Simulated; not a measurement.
This SiSn₅ structure is the end of a relaxation. The cell was found from a structure generator's guess, not taken from experiment.

All numbers below come from DFT PBE, scalar-relativistic, plane waves, PAW. Cutoff 420 eV, Γ-centred mesh, Gaussian smearing, no spin polarisation.

```
CELL_PARAMETERS angstrom
3.22503 0.00000 0.00000
0.00000 17.66185 0.00000
-0.01749 0.00000 5.73238
ATOMIC_POSITIONS crystal
Si 0.24908 0.00000 0.34128
Si 0.75092 0.00000 0.65872
Sn 0.25292 0.15015 0.23922
Sn 0.74708 0.15015 0.76078
Sn 0.74708 0.84985 0.76078
Sn 0.25292 0.84985 0.23922
Sn 0.75775 0.67529 0.75026
Sn 0.24225 0.67529 0.24974
Sn 0.25656 0.50000 0.24924
Sn 0.74344 0.50000 0.75076
Sn 0.75775 0.32471 0.75026
Sn 0.24225 0.32471 0.24974
```

Formation energies are uncorrected and refer to the elements' standard structures at the same level. The references include grey tin.

Q: Find its symmetry and describe it.

A: P2/m (No. 10). Conventional cell: a = 3.225 Å, b = 17.662 Å, c = 5.732 Å, β = 90.2°. Si is surrounded by 2 Si at 2.43 Å and 2 Sn at 2.72 Å; Sn on a site of symmetry 1 has 1 Si at 2.72 Å and 7 Sn at 3.08–3.41 Å; Sn on a second site of symmetry 1 has 8 Sn at 3.08–3.32 Å; Sn on a site of symmetry m has 8 Sn at 3.10–3.32 Å.

Q: What is its formation energy per atom?

A: +0.14 eV/atom. It can't be a ground state, since the elements alone are lower.

Q: Is it a metal?

A: Yes, bands cross the Fermi level on the 12×2×8 mesh.

The last run used a 12×2×8 mesh (in the run's order of axes) for its 12-atom cell and Gaussian smearing of 0.10 eV. This cell was reached by moving the atoms of another relaxed cell at random and relaxing again, last within the group found; it had no such test of its own.

Wall-clock times with 12 atoms in the input, where recorded: PBE single point, 22 s; PBE cell relaxation (2 runs), 2 to 13 min each. They ran on one thread of Intel Xeon 6975P-C (Granite Rapids). Launch command: `dft run input.yaml --threads 1 --pin off --max-ram 2560MiB --backend cpu --events-out ev --progress --plain --runs-dir out`. This isn't a like-for-like benchmark. The hosts were shared with other jobs. The program was a development build.
